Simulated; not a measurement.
Structure search for CoGe₃Pd

All numbers below come from DFT PBE, scalar-relativistic, plane waves, PAW. Settings: cutoff 420 eV, Γ-centred meshes spaced at most about 0.3 Å⁻¹, and about 0.25 Å⁻¹ or finer for metals (2π included), Gaussian smearing. Spin is collinear in cells that carry moments; the others ran without spin or lost their moments.

Energies over the elements count from the elements' standard structures at the same level, with no fitted energy shifts.

Temperature and zero-point effects are left out. The comparison covers the computed candidates alone. The magnetic state reached may not be the lowest.

Invented guesses were relaxed alike, and ends that match in structure, energy and magnetic state were merged. ΔE counts from the first row. Coordination counts Ge atoms around Co and Pd (those within 1.25 times the shortest such distance or 1.15 times the sum of covalent radii; the shortest distance is added where it is long for a bond). The ends were matched against large subsets of the Crystallography Open Database and the Materials Project, so a missing match doesn't prove that a structure is unreported.

```
#         reached from             type and space group  atoms  Å³/atom            coordination  ΔE (meV/atom)  gap on mesh (eV)           moments  in databases
1  AlFe3H type (Pm-3m)  antiperovskite, Pm-3m (No. 221)      5     18.2  Co 6, Pd 12 from 3.2 Å              0              0.00              none      no match
2          random cell                 P4/mmm (No. 123)      5     21.3  Co 12 from 3.3 Å, Pd 4            489              0.00  parallel, 1.9 μB      no match
3  ErBPd3 type (Pm-3m)  antiperovskite, Pm-3m (No. 221)      5     22.4  Co 12 from 3.4 Å, Pd 6            606              0.00  parallel, 2.1 μB      no match
```

The lowest: Space group Pm-3m (No. 221), cubic, a = 4.499 Å. Co is surrounded by 6 Ge at 2.25 Å; around Ge lie 2 Co at 2.25 Å, 4 Pd at 3.18 Å and 8 Ge at 3.18 Å; Pd has 12 Ge at 3.18 Å. Its energy over the elements is +0.21 eV/atom. It can't be a ground state, since the elements alone are lower. An observed structure of this formula, if there is one, may be missing.

```
CELL_PARAMETERS angstrom
4.49889 0.00000 0.00000
0.00000 4.49889 0.00000
0.00000 0.00000 4.49889
ATOMIC_POSITIONS crystal
Co 0.00000 0.00000 0.00000
Ge 0.50000 0.00000 0.00000
Ge 0.00000 0.50000 0.00000
Ge 0.00000 0.00000 0.50000
Pd 0.50000 0.50000 0.50000
```

The second: Space group P4/mmm (No. 123), tetragonal, a = 4.712 Å, c = 4.806 Å. Ge on a site of symmetry mmm is surrounded by 2 Pd at 2.36 Å, 8 Ge at 3.33–3.37 Å and 4 Co at 3.37 Å; Ge on a site of symmetry 4/mmm has 4 Co at 3.33 Å and 8 Ge at 3.37 Å; Co has 2 Pd at 2.40 Å and 12 Ge at 3.33–3.37 Å; Pd is surrounded by 4 Ge at 2.36 Å and 2 Co at 2.40 Å. Counting Ge atoms around Co and Pd, the first has Co 6, Pd 12 from 3.2 Å and the second has Co 12 from 3.3 Å, Pd 4. Cells relaxed within their symmetry can be saddle points. Some candidate types were left out of the draw beforehand, so a known form may be missing.
